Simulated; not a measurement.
## I started on an O site next to a Si vacancy in α-quartz SiO2, 71 atoms, charge −2

All numbers come from an electronic-structure code (PAW, plane waves, no spin–orbit coupling) at the single k point (¼, ¼, ¼) without its symmetry partners. The atoms were relaxed with PBEsol in a fixed cell; other functionals are single points on those atoms unless said otherwise. The valence top and gap of the host come from its small cell on a dense mesh, with the band extrema sought between the mesh points, lined up by the mean potential, PBEsol gap 5.72 eV, HSE06 gap 7.67 eV. The charge correction uses an assumed dielectric constant of 4.5.

Relaxed structure:

```yaml
crystal:
  lattice:
    - [9.90164, 0.00000, 0.00000]
    - [-4.95082, 8.57507, 0.00000]
    - [0.00000, 0.00000, 10.88588]
  atoms:
    - { symbol: Si, position: [0.23417, 0.99369, 0.18177] }
    - { symbol: Si, position: [0.22964, 0.99842, 0.66696] }
    - { symbol: Si, position: [0.23694, 0.49964, 0.16943] }
    - { symbol: Si, position: [0.23091, 0.49802, 0.66325] }
    - { symbol: Si, position: [0.73436, 0.01231, 0.17142] }
    - { symbol: Si, position: [0.74197, 0.00563, 0.66953] }
    - { symbol: Si, position: [0.71327, 0.48931, 0.15804] }
    - { symbol: Si, position: [0.74555, 0.49915, 0.66413] }
    - { symbol: Si, position: [0.00379, 0.23655, 0.33924] }
    - { symbol: Si, position: [0.00115, 0.23492, 0.84117] }
    - { symbol: Si, position: [0.98257, 0.72479, 0.32195] }
    - { symbol: Si, position: [0.99560, 0.73912, 0.83992] }
    - { symbol: Si, position: [0.50099, 0.23753, 0.82993] }
    - { symbol: Si, position: [0.49702, 0.74256, 0.33465] }
    - { symbol: Si, position: [0.49830, 0.74075, 0.83073] }
    - { symbol: Si, position: [0.26717, 0.26008, 0.00855] }
    - { symbol: Si, position: [0.25522, 0.25457, 0.49956] }
    - { symbol: Si, position: [0.26423, 0.76931, 0.00607] }
    - { symbol: Si, position: [0.24664, 0.75775, 0.49352] }
    - { symbol: Si, position: [0.76591, 0.27667, 0.00244] }
    - { symbol: Si, position: [0.79146, 0.26989, 0.49559] }
    - { symbol: Si, position: [0.76110, 0.77395, 0.00299] }
    - { symbol: Si, position: [0.76740, 0.76756, 0.49920] }
    - { symbol: O, position: [0.21047, 0.12820, 0.11312] }
    - { symbol: O, position: [0.19058, 0.12745, 0.61192] }
    - { symbol: O, position: [0.20806, 0.63154, 0.10753] }
    - { symbol: O, position: [0.19491, 0.62504, 0.60102] }
    - { symbol: O, position: [0.70946, 0.14511, 0.10846] }
    - { symbol: O, position: [0.72076, 0.14172, 0.60961] }
    - { symbol: O, position: [0.70757, 0.64419, 0.10763] }
    - { symbol: O, position: [0.71630, 0.63152, 0.60176] }
    - { symbol: O, position: [0.32539, 0.03131, 0.30769] }
    - { symbol: O, position: [0.37089, 0.07555, 0.76641] }
    - { symbol: O, position: [0.37120, 0.57837, 0.27334] }
    - { symbol: O, position: [0.37022, 0.58151, 0.76418] }
    - { symbol: O, position: [0.87002, 0.07759, 0.27532] }
    - { symbol: O, position: [0.86949, 0.07274, 0.77990] }
    - { symbol: O, position: [0.83719, 0.56198, 0.27529] }
    - { symbol: O, position: [0.86746, 0.57655, 0.77781] }
    - { symbol: O, position: [0.41952, 0.29461, 0.92931] }
    - { symbol: O, position: [0.41190, 0.79080, 0.43809] }
    - { symbol: O, position: [0.41991, 0.79454, 0.93608] }
    - { symbol: O, position: [0.96865, 0.30059, 0.46626] }
    - { symbol: O, position: [0.92550, 0.29748, 0.94158] }
    - { symbol: O, position: [0.92449, 0.80056, 0.42924] }
    - { symbol: O, position: [0.92171, 0.80481, 0.93888] }
    - { symbol: O, position: [0.13415, 0.19369, 0.38554] }
    - { symbol: O, position: [0.12751, 0.20105, 0.90602] }
    - { symbol: O, position: [0.11204, 0.69260, 0.38906] }
    - { symbol: O, position: [0.12774, 0.71225, 0.90310] }
    - { symbol: O, position: [0.70280, 0.21888, 0.36999] }
    - { symbol: O, position: [0.63245, 0.21090, 0.89526] }
    - { symbol: O, position: [0.62778, 0.71578, 0.40077] }
    - { symbol: O, position: [0.62991, 0.71295, 0.89398] }
    - { symbol: O, position: [0.07618, 0.37058, 0.23331] }
    - { symbol: O, position: [0.07837, 0.36706, 0.73465] }
    - { symbol: O, position: [0.05545, 0.84401, 0.20688] }
    - { symbol: O, position: [0.07134, 0.86914, 0.73274] }
    - { symbol: O, position: [0.54600, 0.34700, 0.17827] }
    - { symbol: O, position: [0.58053, 0.36931, 0.72344] }
    - { symbol: O, position: [0.57273, 0.87482, 0.22915] }
    - { symbol: O, position: [0.57567, 0.87517, 0.72640] }
    - { symbol: O, position: [0.29264, 0.42363, 0.06354] }
    - { symbol: O, position: [0.28588, 0.41947, 0.55820] }
    - { symbol: O, position: [0.30295, 0.93095, 0.06954] }
    - { symbol: O, position: [0.27433, 0.91475, 0.56071] }
    - { symbol: O, position: [0.80872, 0.44726, 0.05192] }
    - { symbol: O, position: [0.81617, 0.42995, 0.56524] }
    - { symbol: O, position: [0.78693, 0.93592, 0.06090] }
    - { symbol: O, position: [0.80063, 0.92646, 0.56768] }
    - { symbol: I, position: [0.49278, 0.28610, 0.41651] }
```

Chemical potentials μ are those of reference phases of the elements at zero temperature by the same functional (the usual solids, diamond for C, grey Sn, and the molecules H2, N2, O2, F2, Cl2, Br2 and S8).

| functional | E(defect) − E(host) − Σ nμ + q·E_VBM (eV) | monopole (eV) | alignment (eV) | formation energy at E_F = VBM (eV) | moment (μB) | wall time, shared host |
| --- | --- | --- | --- | --- | --- | --- |
| PBEsol | 19.70 | 1.86 | -0.45 | 21.11 | 1.0 | 4.9 min on 7 threads of Neoverse-V2 (relaxation) |
| HSE06 | 23.22 | 1.86 | -0.45 | 24.63 | 1.0 | 9.2 min on 7 threads of Neoverse-V2 |

HSE06 one-electron levels near the gap (the ten most localised at most), from the host's valence top, not corrected for the charge's images:

| level (eV) | spin | filling | atoms sharing it | element of the atom with most weight |
| --- | --- | --- | --- | --- |
| 0.16 | up | 1.00 | 3.7 | O |
| 0.42 | up | 1.00 | 3.4 | O |
| 0.98 | down | 1.00 | 2.8 | O |
| 1.09 | up | 1.00 | 1.8 | O |
| 1.31 | down | 1.00 | 2.1 | O |
| 1.56 | up | 1.00 | 2.2 | O |
| 1.63 | down | 1.00 | 2.4 | O |
| 1.85 | up | 1.00 | 3.4 | O |
| 2.03 | down | 1.00 | 2.0 | O |
| 4.66 | down | 0.00 | 3.7 | I |

PBEsol tends to spread a hole over several anions where a hybrid would trap it on one, and single points on PBEsol atoms lack that distortion.

All elements are taken at their own reference at once; growth conditions shift these energies, within the limits that competing phases set.

One k point and a cell of this size can leave errors of several tenths of an eV in such numbers.
